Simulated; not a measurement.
Theory: DFT PBE, scalar-relativistic, plane waves, PAW. Settings: cutoff 420 eV, Γ-centred meshes spaced at most about 0.3 Å⁻¹, and about 0.25 Å⁻¹ or finer for metals (2π included), Gaussian smearing. No spin polarisation.

All energies are static (0 K, no zero-point motion).

**Question.** Order these relaxed structures of NaAl5O2 by energy, lowest first, with the energy over the lowest of them.
A.

```
CELL_PARAMETERS angstrom
2.90065 0.00000 0.00000
-1.45032 2.51204 0.00000
0.00000 0.00000 14.63177
ATOMIC_POSITIONS crystal
Na 0.00000 0.00000 0.00000
Al 0.66667 0.33333 0.18702
Al 0.33333 0.66667 0.81298
Al 0.33333 0.66667 0.34402
Al 0.00000 0.00000 0.50000
Al 0.66667 0.33333 0.65598
O 0.33333 0.66667 0.11466
O 0.66667 0.33333 0.88534
```

B.

```
CELL_PARAMETERS angstrom
2.89847 0.00000 0.00000
-1.44924 2.51015 0.00000
0.00000 0.00000 29.13037
ATOMIC_POSITIONS crystal
Na 0.66667 0.33333 0.09202
Na 0.33333 0.66667 0.90798
Al 0.33333 0.66667 0.18596
Al 0.00000 0.00000 0.00000
Al 0.66667 0.33333 0.81404
Al 0.00000 0.00000 0.26431
Al 0.00000 0.00000 0.73569
Al 0.66667 0.33333 0.57861
Al 0.00000 0.00000 0.50000
Al 0.33333 0.66667 0.42139
Al 0.66667 0.33333 0.34205
Al 0.33333 0.66667 0.65795
O 0.00000 0.00000 0.14967
O 0.33333 0.66667 0.03474
O 0.66667 0.33333 0.96526
O 0.00000 0.00000 0.85033
```

**Answer.** B (0 meV/atom), A (101 meV/atom). Forms: B P-3m1; A P-3m1. Counting Al or Na atoms around O (for each partner element, those within 1.25 times its shortest distance or 1.15 times the sum of covalent radii, where it is the nearest in units of that sum or under 1.3): B has O 6; A has O 6. Both come from invented guesses.

Cells relaxed within their symmetry can be saddle points. Some candidate types were left out of the draw beforehand, so a known form may be missing.
